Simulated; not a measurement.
Calculated with an electronic-structure code: Rb2SbCl6, settings compared

The command:

```bash
dft run input.yaml --threads 1 --pin off --max-ram 2560MiB --backend cpu --events-out ev --progress --plain --runs-dir out
```

Input:

```yaml
crystal:
  lattice:
    - [0.0, 5.163694, 5.163694]
    - [5.163694, 0.0, 5.163694]
    - [5.163694, 5.163694, 0.0]
  atoms:
    - { symbol: Sb, position: [0.0, 0.0, 0.0] }
    - { symbol: Rb, position: [0.25, 0.25, 0.25] }
    - { symbol: Rb, position: [0.75, 0.75, 0.75] }
    - { symbol: Cl, position: [0.76, 0.24, 0.24] }
    - { symbol: Cl, position: [0.24, 0.76, 0.24] }
    - { symbol: Cl, position: [0.24, 0.76, 0.76] }
    - { symbol: Cl, position: [0.76, 0.24, 0.76] }
    - { symbol: Cl, position: [0.24, 0.24, 0.76] }
    - { symbol: Cl, position: [0.76, 0.76, 0.24] }
  symmetry: { tolerance: 0.0003 }
kpoints:
  mp_grid: { grid: [3, 3, 3], shift: [0, 0, 0] }
magnetization:
  spin_polarized: false
scf:
  occupations: { method: fermi_dirac }
hamiltonian:
  pseudopotentials: { kind: paw }
  xc: r2scan
basis:
  ecutwfc: 500
output:
  forces: true
  stress: true
  eigenvalues: true
```

Origin of the cell: a known structure type with other elements, at an estimated volume, so it need not be a known compound.

The smearing width isn't typed, so it takes its default of 0.1 eV.

Output of this run (shortened):

```
Pseudopotentials: kind: paw
Pseudopotential: Sb, paw, valence charge 15, recommended cutoff 500 eV (meta_gga), Sb.paw
Pseudopotential: Rb, paw, valence charge 9, recommended cutoff 500 eV (meta_gga), Rb.paw
Pseudopotential: Cl, paw, valence charge 7, recommended cutoff 500 eV (meta_gga), Cl.paw
Functional definition: r2SCAN
  exchange = r2scan_x(k0 = k0, k1 = k1, a1 = a1)
  correlation = r2scan_c
Crystal: 9 atoms, lattice volume = 275.367 Å³
Basis set: ecut = 500 eV, 6879 PW (Γ), exchange–correlation on 216×216×216 points (64 copies of the dense FFT grid, shifted against one another)
Bands: 47, of which v1, the nominal top of the filled ones, is band 38 counted from 1 (37 counted from 0)
Symmetry: 48 space group operations
[… 11 lines left out …]
Initial density: superposition of atomic densities (neutral atoms: chi_scale 0, normalization atom), corrected by the library's trained network
Functional: x = r2scan, c = r2scan; τ floored in thin density (d = 2e-4 eV/Å³)
SCF iter   1: F=—  HF=-19570.331317 eV  Δρ=4.65e-3  dr2=4.84e-2  dr2_τ=3.02e-2
SCF iter   2: F=—  HF=-19570.389968 eV  Δρ=2.08e-3  dr2=1.89e-2  dr2_τ=1.20e-3  defer=19
SCF iter   3: F=—  HF=-19570.385184 eV  Δρ=1.05e-3  dr2=5.99e-3  dr2_τ=3.45e-5  defer=19
SCF iter   4: F=—  HF=-19570.384021 eV  Δρ=6.30e-4  dr2=1.20e-3  dr2_τ=2.59e-5  defer=19
SCF iter   5: F=—  HF=-19570.383771 eV  Δρ=2.97e-4  dr2=4.59e-4  dr2_τ=1.36e-5  defer=19
SCF iter   6: F=—  HF=-19570.383668 eV  Δρ=2.55e-5  dr2=1.58e-6  dr2_τ=2.35e-7  defer=19
SCF iter   7: F=—  HF=-19570.383577 eV  Δρ=7.70e-6  dr2=2.04e-7  dr2_τ=6.87e-9  defer=19
SCF iter   8: F=-19570.383577 eV  HF=-19570.383577 eV  Δρ=1.72e-6  dr2=9.34e-9  dr2_τ=7.42e-10
SCF 1 converged in 8 iterations: F = -19570.383577 eV  dr2 = 9.34e-9
SCF converged after 8 iterations
Free energy (F): -19570.383577 eV
Harris-Foulkes:  -19570.383577 eV  (|F-HF|=9.82e-9)
Internal energy: -19570.286322 eV  (E = F + TS)
E sigma→0 (E₀):  -19570.334949 eV
Entropy (-TS):   -0.097255 eV (-10.806 meV/atom)
Fermi energy:    3.684762 eV
--- Per-component energies (eV) ---
  E_band       = -610.635209
  E_kinetic    = 1557.395980
  E_local      = -5163.537363  (includes V_loc(G=0)·N_el)
  E_nonlocal   = 878.535747
  E_hartree    = 1909.223370
  E_xc         = -1001.838837
  E_vxc        = -1214.105150  (∫ρ·V_xc dr)
  E_paw        = -13870.976982  (= ΣΔE_a)
  E_vpaw       = -553.979374  (= ΣTr[D̂ρ^β])
  E_aug_tail   = 0.000228  (compensation charges beyond the density's cutoff)
  E_vtau       = 66.607730  (kinetic-family band-sum trace: ∫τ·v_τ [+ j·A + Jᵃ·Aᵃ] dr)
  E_ewald      = -3878.482206
  E_core_change = -0.606259  (= ΣΔE_core)
  E_smearing   = -0.097255  (= −TS)
  Σ components = -19570.383577   (vs F -19570.383577, Δ=0.00e0)
--- Forces (eV/Å), atoms counted from 1 ---
  atom   1  Sb    -0.000000     0.000000     0.000000
[… 3 lines left out …]
  atom   5  Cl     0.000000     0.495190     0.000000
  atom   6  Cl    -0.495190     0.000000     0.000000
  atom   7  Cl    -0.000000    -0.495190    -0.000000
  atom   8  Cl     0.000000     0.000000     0.495190
  atom   9  Cl    -0.000000     0.000000    -0.495190
  max |Σ_I F_I| component: 2.79e-16 eV/Å
--- Stress (GPa, compression-positive) ---
        0.841282      -0.000000       0.000000
        0.000000       0.841282      -0.000000
       -0.000000       0.000000       0.841282
  P = ⅓ Tr σ = 0.8413 GPa (8.413 kbar)
```

The same input was run again with these changes:

1. `crystal.symmetry` { tolerance: 0.0003 } → { detect: false }; `scf.mixing.algorithm` default → msr1; `scf.mixing.beta` default → 0.05; `scf.mixing.ndim` default → 4
2. `kpoints.mp_grid.shift` [0, 0, 0] → [0.5, 0.5, 0.5]; `scf.lower_state_search` default → "off"; `scf.eigensolver.kind` default → davidson; `basis.precision` default → f64
3. `basis.ecutrho_ratio` default → 12
4. `magnetization.spin_polarized` false → [1, 2]; `scf.max_iter` default → 75; typed moments: none

```tsv
run	end	SCF iterations	P (GPa)	max force component (eV/Å)	moment (μB)	ΔE(σ→0) (meV/atom)
base	converged	8	0.84	0.495	–	0
1	converged	10	0.84	0.495	–	0.00
2	converged	8	0.84	0.495	–	-0.22
3	input refused	0	–	–	–	–
4	input refused	0	–	–	–	–
```

Energies are compared only where functional, datasets, charge and starting cell are the same.

Caveats of the base run: no moments, though an odd count or open d shells may carry them; no spin-orbit coupling, though heavy elements are present; the k mesh is coarse if the cell is a metal.

Run 2: the k mesh keeps only part of the crystal's symmetry.

Time of the base run: 6.6 s of wall time on 1 CPU thread(s) of a shared host, from the program's own first density.
